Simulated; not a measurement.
Level of theory: DFT PBE, scalar-relativistic, plane waves, PAW. Settings: cutoff 420 eV, Γ-centred meshes spaced at most about 0.3 Å⁻¹, and about 0.25 Å⁻¹ or finer for metals (2π included), Gaussian smearing. No spin polarisation.

These are static total energies at zero pressure.

Compare these two cells of TiW3C4, each relaxed at this level.

1.

```
Ti W C
1.0
     3.09012    0.00000    0.00000
     0.00000    3.09012    0.00000
     0.00000    0.00000    8.69477
Ti W C
1 3 4
Direct
  0.50000 0.50000 0.50000
  0.00000 0.00000 0.74289
  0.50000 0.50000 0.00000
  0.00000 0.00000 0.25710
  0.00000 0.00000 0.00000
  0.50000 0.50000 0.25248
  0.00000 0.00000 0.50000
  0.50000 0.50000 0.74752
```

2.

```
Ti W C
1.0
     4.35996    0.00000    0.00000
     0.00000    4.35996    0.00000
     0.00000    0.00000    4.35996
Ti W C
1 3 4
Direct
  0.50000 0.50000 0.50000
  0.50000 0.00000 0.00000
  0.00000 0.00000 0.50000
  0.00000 0.50000 0.00000
  0.00000 0.50000 0.50000
  0.50000 0.50000 0.00000
  0.00000 0.00000 0.00000
  0.50000 0.00000 0.50000
```

Question: Which arrangement of the elements on these sites is preferred, and by what margin?

Answer: Cell 2 is lower, by 20 meV/atom. The two share one framework of sites and differ in which element sits where. Cell 1 has Ti and W ordered on rock salt sites, space group P4/mmm (No. 123), 10.4 Å³/atom and no gap on its mesh; cell 2 has Ti and W ordered on rock salt sites, space group Pm-3m (No. 221), 10.4 Å³/atom and no gap. Counting C atoms around Ti and W (those within 1.25 times the shortest such distance or 1.15 times the sum of covalent radii), cell 1 and cell 2 both have Ti 6, W 6. In cell 1, Ti is surrounded by 6 C at 2.15–2.19 Å and 8 W at 3.04 Å; W on a site of symmetry 4mm is surrounded by 6 C at 2.11–2.24 Å and 4 Ti at 3.04 Å; around C on a site of symmetry 4/mmm lie 6 W at 2.19–2.24 Å; 3 more sites not described. In cell 2, Ti has 6 C at 2.18 Å and 12 W at 3.08 Å; W is surrounded by 6 C at 2.18 Å, 4 Ti at 3.08 Å and 8 W at 3.08 Å; C on a site of symmetry 4/mmm is surrounded by 2 Ti at 2.18 Å and 4 W at 2.18 Å; 1 more site not described. Both come from invented guesses. The lowest form computed isn't among them: it has Ti and W ordered on tungsten carbide sites, space group P-6m2 (No. 187), 10.6 Å³/atom and lies 63 meV/atom below the best shown.

For metals, differences of a few meV/atom aren't resolved. Spin–orbit coupling, which can matter for W, is left out. Cells relaxed within their symmetry can be saddle points.
